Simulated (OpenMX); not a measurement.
## GaF in OpenMX: the effect of volume scale

The system is GaF.

```
Ga F
1.0
     2.76719    0.00000    0.00000
     0.00000    2.76719    0.00000
     0.00000    0.00000    3.75277
Ga F
1 1
Direct
  0.00000 0.00000 0.00000
  0.50000 0.50000 0.50000
```

The cell was built by a generator and needn't be a form met in nature.

Alike in all runs:

```yaml
Program: OpenMX 3.8.5
Task: band structure
Functional: PBE
Potentials_or_basis: OpenMX 2013 PBE set, Ga7.0-s3p2d2, F6.0-s2p2d1, grid cutoff 500 Ry
k_mesh: 7 × 7 × 5
Occupations: fermi-dirac, width 0.05 eV
Spin: no spin polarisation
```

```tsv
volume scale	pressure (GPa)
0.88	3.0
0.92	0.5
0.96	-1.4
1	-3.0
1.04	-4.0
1.08	?
```

Question: What does the run with volume scale 1.08 give?

Answer: Pressure -5.0 GPa.

Worked out: A parabola through the other rows of the pressure, of slope -8.39 GPa per unit of volume scale there, extrapolates to -4.6 GPa, against the run's -5.0.

Caveats: the basis of atomic orbitals isn't converged, which shifts pressures, moduli and gaps.

Run times: 6 timed runs behind this (PBE band structure; inputs of 2 atoms) took 64 to 71 s of wall time each (median 70 s), on one thread of Arm Neoverse V1. Launch command: `openmx GaF.dat -nt 1 > GaF.std`. The hosts were shared with other jobs, which can slow a run.
